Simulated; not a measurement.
This guess for Hf₄Ge₂W is about to be relaxed.

```
CELL_PARAMETERS angstrom
-5.07500 5.07500 2.48500
5.07500 -5.07500 2.48500
5.07500 5.07500 -2.48500
ATOMIC_POSITIONS crystal
Hf 0.58000 0.28000 0.86000
Hf 0.78000 0.08000 0.86000
Hf 0.08000 0.22000 0.30000
Hf 0.28000 0.42000 0.70000
Hf 0.42000 0.72000 0.14000
Hf 0.22000 0.92000 0.14000
Hf 0.92000 0.78000 0.70000
Hf 0.72000 0.58000 0.30000
Ge 0.83500 0.33500 0.17000
Ge 0.33500 0.16500 0.50000
Ge 0.16500 0.66500 0.83000
Ge 0.66500 0.83500 0.50000
W 0.25000 0.75000 0.50000
W 0.75000 0.25000 0.50000
```

These are results of an electronic-structure code, DFT PBE, scalar-relativistic, plane waves, PAW, not measurements. Cutoff 420 eV, Gaussian smearing, Γ-centred meshes. Cell and atoms relax first on a coarse mesh, the cell is then made exact in the group found at 0.06 to 0.08 Å, and last on a converged mesh; the steps can't lower the symmetry of their start. No spin polarisation.

A guess keeps its type if space group and coordination stay and the shape of the cell changes little (axis ratios within about 15 %, angles within 6°); the volume may change.

Question: Does this structure survive the relaxation?

Answer: It keeps its type. The symmetry stays I4/mcm (No. 140). The volume per atom grows by 7.8 %, from 18.3 to 19.7 Å³. The shortest distance goes from 2.48 Å (W–W) to 2.60 Å (W–W). The ratio c/a of the conventional cell changes by a factor of 1.03. Counting neighbours within 15 % of an atom's shortest distance, the start has Ge 10, Hf 7, W 6 and the end Ge 10, Hf 7, W 6.

The zero of energy is the elements' standard structures at the same level; no fitted shifts are applied.

Question: At what energy does it end?

Answer: −0.21 eV/atom.

The last run used an 8×8×8 mesh for its 14-atom cell and Gaussian smearing of 0.10 eV. These runs have no spin–orbit coupling, which can matter for Hf and W. Symmetry constrained the relaxation, so the result can be a saddle point. Another cell of the same search, in I4/mmm, lies 120 meV/atom lower, so this cell isn't the stable form at this level.

Cost: 3 of the runs behind this (PBE cell relaxation; inputs of 7 to 14 atoms) took 4.3 to 20 min of wall time each, on one thread of Intel Xeon at 2.7 GHz. Launch command: `dft run input.yaml --threads 1 --pin off --max-ram 2560MiB --backend cpu --events-out ev --progress --plain --runs-dir out`. The hosts were shared, and the program was a development build.
